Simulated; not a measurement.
HOF: input and output

The input, for the program (plane waves, PAW):

```yaml
crystal:
  lattice:
    - [4.48916, 0.0, 0.0]
    - [0.0, 4.471783, 0.0]
    - [-0.768231, 0.0, 4.494347]
  atoms:
    - { symbol: H, position: [0.30785, 0.02654, 0.21255] }
    - { symbol: H, position: [0.69215, 0.52654, 0.28745] }
    - { symbol: H, position: [0.69215, 0.97346, 0.78745] }
    - { symbol: H, position: [0.30785, 0.47346, 0.71255] }
    - { symbol: F, position: [0.45597, 0.7531, 0.48786] }
    - { symbol: F, position: [0.54403, 0.2531, 0.01214] }
    - { symbol: F, position: [0.54403, 0.2469, 0.51214] }
    - { symbol: F, position: [0.45597, 0.7469, 0.98786] }
    - { symbol: O, position: [0.05622, 0.32448, 0.34253] }
    - { symbol: O, position: [0.94378, 0.82448, 0.15747] }
    - { symbol: O, position: [0.94378, 0.67552, 0.65747] }
    - { symbol: O, position: [0.05622, 0.17552, 0.84253] }
  symmetry: { tolerance: 0.0003 }
kpoints:
  mp_grid: { grid: [5, 5, 5], shift: [0, 0, 0] }
  band_path:
    path:
      - [0.0, 0.0, 0.0]
      - [0.0, 0.5, 0.0]
      - [0.0, 0.5, 0.5]
      - [0.0, 0.0, 0.5]
      - [0.0, 0.0, 0.0]
      - [-0.5, 0.0, 0.5]
      - [-0.5, 0.5, 0.5]
      - [0.0, 0.5, 0.0]
      - [-0.5, 0.5, 0.0]
      - [-0.5, 0.0, 0.0]
      - [0.0, 0.0, 0.0]
    npoints: 6
magnetization:
  spin_polarized: false
scf:
  occupations: { method: fermi_dirac, width: 0.0183 }
  lower_state_search: "off"
  max_iter: 200
hamiltonian:
  pseudopotentials: { kind: paw }
  xc: r2scan
basis:
  ecutwfc: 500
  fft_grid_basis: typed
output:
  forces: true
  stress: true
  eigenvalues: true
  bader: true
  populations: true
  elf: true
  write_potential: true
  volumetric_format: npy
  dos:
    e_range: [-12, 8]
    de: 0.05
    projected: { site_lists: { F: [F], H: [H], O: [O] } }
checkpoint:
  read: saved_state
```

The run starts from an earlier solution of this cell. 

Parts of the output:

```
SCF iter   1: F=-5541.6975 eV  Δρ=7.40e-3  dr2=3.38e-2  dr2_τ=1.17e-2
SCF iter   2: F=-5541.5353 eV  Δρ=1.45e-2  dr2=2.18e-1  dr2_τ=1.65e-2  recentre
SCF iter   3: F=-5541.7248 eV  Δρ=3.68e-3  dr2=3.61e-3  dr2_τ=1.66e-3
SCF iter   4: F=-5541.7258 eV  Δρ=1.52e-3  dr2=1.84e-3  dr2_τ=1.88e-4
SCF iter   5: F=-5541.7273 eV  Δρ=3.55e-4  dr2=1.02e-4  dr2_τ=7.55e-6
SCF iter   6: F=-5541.7274 eV  Δρ=1.57e-4  dr2=1.46e-5  dr2_τ=1.26e-6
SCF iter   7: F=-5541.7274 eV  Δρ=5.45e-5  dr2=1.28e-6  dr2_τ=8.21e-8
SCF iter   8: F=-5541.7274 eV  Δρ=1.52e-5  dr2=1.41e-7  dr2_τ=6.65e-9
SCF iter   9: F=-5541.7274 eV  Δρ=6.73e-6  dr2=3.40e-8  dr2_τ=1.33e-9
Free energy (F): -5541.7274 eV
Harris-Foulkes:  -5541.7274 eV  (|F-HF|=2.49e-8)
Internal energy: -5541.7147 eV  (E = F + TS)
E sigma→0 (E₀):  -5541.7210 eV
Entropy (-TS):   -0.0126 eV (-1.053 meV/atom)
Fermi energy:    1.0748 eV
--- Forces (eV/Å), atoms counted from 1 ---
  atom   1  H      0.4130    -0.5502     0.0480
  atom   2  H     -0.4130    -0.5502    -0.0480
  atom   3  H     -0.4130     0.5502    -0.0480
  atom   4  H      0.4130     0.5502     0.0480
  atom   5  F     -0.0576    -0.0865    -0.3372
  atom   6  F      0.0576    -0.0865     0.3372
  atom   7  F      0.0576     0.0865     0.3372
  atom   8  F     -0.0576     0.0865    -0.3372
  atom   9  O     -1.2117     0.6285    -0.0077
  atom  10  O      1.2117     0.6285     0.0077
  atom  11  O      1.2117    -0.6285     0.0077
  atom  12  O     -1.2117    -0.6285    -0.0077
--- Stress (GPa, compression-positive) ---
      -10.8669       0.0000      -0.4649
        0.0000     -14.4806       0.0000
       -0.4649       0.0000     -13.5049
  P = ⅓ Tr σ = -12.9508 GPa (-129.508 kbar)
--- Löwdin populations: 12 sites ---
  site symbol       q [e]
     0      H      0.5311
     1      H      0.5311
     2      H      0.5311
     3      H      0.5311
     4      F      7.3141
     5      F      7.3141
     6      F      7.3141
     7      F      7.3141
     8      O      6.1246
     9      O      6.1246
    10      O      6.1246
    11      O      6.1246
  spilling = 0.0022 (of n_electrons = 56.0000)
--- Bader charges: 12 sites ---
  site symbol  charge [e]  shift [e]
     0      H      0.6424     0.0012
     1      H      0.6424     0.0012
     2      H      0.6423     0.0012
     3      H      0.6423     0.0012
     4      F     -0.4527     0.0009
     5      F     -0.4527     0.0009
     6      F     -0.4527     0.0009
     7      F     -0.4527     0.0009
     8      O     -0.1896     0.0003
     9      O     -0.1896     0.0003
    10      O     -0.1896     0.0003
    11      O     -0.1896     0.0003
```

Total energies depend on the potentials used, so only differences within one code and one set of settings carry meaning.

Origin: a known structure type with other elements, at an estimated volume, so it need not be a known compound. Caveats: many states at the Fermi level without spin polarisation, so a magnetic state may lie lower.

Run time: the run behind this (12 atoms in its input) took 80 s of wall time on one thread (processor not recorded). The program was a development build.
